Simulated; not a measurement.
# Forms of Al5As: one energy to predict

Computed with DFT PBE, scalar-relativistic, plane waves, PAW. Settings: cutoff 420 eV, Γ-centred meshes spaced at most about 0.3 Å⁻¹, and about 0.25 Å⁻¹ or finer for metals (2π included), Gaussian smearing. No spin polarisation.

Temperature and zero-point effects are left out. Rows are sorted by volume; energies count from the lowest form computed. Coordination counts Al atoms around As (those within 1.25 times the shortest such distance or 1.15 times the sum of covalent radii, 1.27 where that leaves under three; a plus sign parts nearer from farther groups; the shortest distance is added where it exceeds 1.18 times the sum of covalent radii; a slash parts the counts of unlike sites). The table shows 7 of 13 forms computed.

| row | form | source | atoms | coordination | V (Å³/atom) | gap on mesh (eV) | ΔE (meV/atom) |
| --- | --- | --- | --- | --- | --- | --- | --- |
| 1 | Cmmm | invented | 6 | As 12 from 2.8 Å | 17.1 | 0 | 95 |
| 2 | C2 | invented | 6 | As 12 | 17.2 | 0 | 106 |
| 3 | CaCu5 type, P6/mmm | invented | 6 | As 6+12 from 3.1 Å | 18.8 | 0 | ? |
| 4 | Pmm2 | invented | 12 | As 4/6 | 19.3 | 0 | 0 |
| 5 | P4/mmm | invented | 6 | As 4 | 26.5 | 0 | 681 |
| 6 | F-43m | invented | 6 | As 4 | 32.2 | 0 | 685 |
| 7 | P6/mmm | invented | 6 | As 8 | 33.9 | 0 | 820 |

The cell of row 3:

```
Al As
1.0
     5.33513    0.00000    0.00000
    -2.66756    4.62036    0.00000
     0.00000    0.00000    4.58518
Al As
5 1
Direct
  0.50000 0.00000 0.50000
  0.50000 0.50000 0.50000
  0.00000 0.50000 0.50000
  0.33333 0.66667 0.00000
  0.66667 0.33333 0.00000
  0.00000 0.00000 0.00000
```

Q: Estimate the missing energy, and say where the row ranks.

A: 0.31 eV/atom, which puts it above row 2 and below row 5. Counting Al atoms around As, row 3 has As 6+12 from 3.1 Å and the lowest form (row 4) has As 4/6.

An observed structure of this formula, if there is one, may be missing.

Cells relaxed within their symmetry can be saddle points. Some candidate types were left out of the draw beforehand, so a known form may be missing.

Apart from row 4, the energy rises with volume, as expected for an aluminium-rich metal whose cohesion depends on dense packing. Row 4 probably wins by combining fairly compact aluminium regions with low-coordinate arsenic, which favours directional, polar Al-As bonds. Fourfold arsenic alone is not enough: rows 5 and 6 have it too, but their open frameworks sacrifice much of the metallic Al-Al bonding.

The estimated 0.31 eV/atom for row 3 is plausible on size grounds. The CaCu5 type suits a large, electropositive atom in its roomy cage, whereas arsenic is small and more electronegative than aluminium. Its nearest Al neighbours, at 3.1 Å, are well beyond a normal Al-As bond, while the cell holds the aluminium network rather tight, so neither kind of bonding is well served.

The ranking doesn't show that even row 4 would resist separation into aluminium and zinc-blende AlAs, the phases known to coexist on the aluminium-rich side.
